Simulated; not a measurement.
LaSc3B4O12 — 45Sc NMR of the central transition

Cell: a COD entry whose atoms were relaxed with PBE, the cell held.

Space group C2/c (No. 15); a = 7.7270, b = 9.8400, c = 12.0460 Å, β = 105.42°.

```csv
site,Wyckoff,site symmetry,x,y,z
La,4e,2,0.5000,0.5382,0.2500
Sc3,4e,2,0.5000,0.0750,0.2500
Sc5,8f,1,0.5489,0.7509,0.5260
B9,8f,1,0.7017,0.8061,0.2258
B13,8f,1,0.2454,0.0253,0.9997
O17,8f,1,0.9019,0.9076,0.0681
O21,8f,1,0.2446,0.1151,0.4931
O25,8f,1,0.3898,0.0943,0.0686
O29,8f,1,0.3368,0.2277,0.2940
O33,8f,1,0.7040,0.0558,0.7422
O37,8f,1,0.5672,0.7404,0.1466
```

One atom of each set is listed; the run and its k-mesh use a cell of 40 atoms with edges of 6.26, 6.26, 12.05 Å.

The numbers come from a DFT calculation (r2SCAN, plane waves and PAW, scalar-relativistic, 500 eV cutoff, Γ-centred 4×4×2 k-points, Fermi–Dirac smearing 0.02 eV).

45Sc has I = 7/2 and Q = -220.0 mb (Pyykkö 2018); at 28.2 T its Larmor frequency is ν₀ = 292.1 MHz. Only the quadrupole interaction is simulated: positions count from each site's isotropic chemical shift, and J coupling is left out, as are shift anisotropy and dipolar coupling, which fast spinning averages.

(1) Give C_Q, η, the quadrupolar product P_Q = |C_Q|(1 + η²/3)^½, the second-order isotropic shift and the breadth of the pattern (fast magic-angle spinning) for each Sc site.

Results:

(1) 

```
site         first shell  C_Q (MHz)     η  P_Q (MHz)  δ_QIS (ppm)  breadth (kHz)
 Sc3  6 O at 2.06–2.13 Å       12.1  0.28       12.3        -4.53           3.03
 Sc5  6 O at 2.04–2.13 Å      -11.7  0.85       13.0        -5.08           3.34
```

δ_QIS = −(ν_Q²/30ν₀²)[I(I+1) − 3/4](1 + η²/3) × 10⁶ ppm with ν_Q = 3|C_Q|/[2I(2I−1)]; it falls as 1/B₀² in ppm, and the breadth as 1/B₀ in kHz.

The largest force is 0.3 eV/Å, so the atoms aren't at the calculated equilibrium and relaxing them would move these values.

The run took 2.2 min of wall time (2.2 min of CPU time) and 2.2 GiB at its peak, on 1 thread of Intel Xeon 6975P-C (Granite Rapids) (x86_64; 16 cores open to the job, memory cap 3.0 GiB, no GPU), a shared host with a load of 0.8 a core.
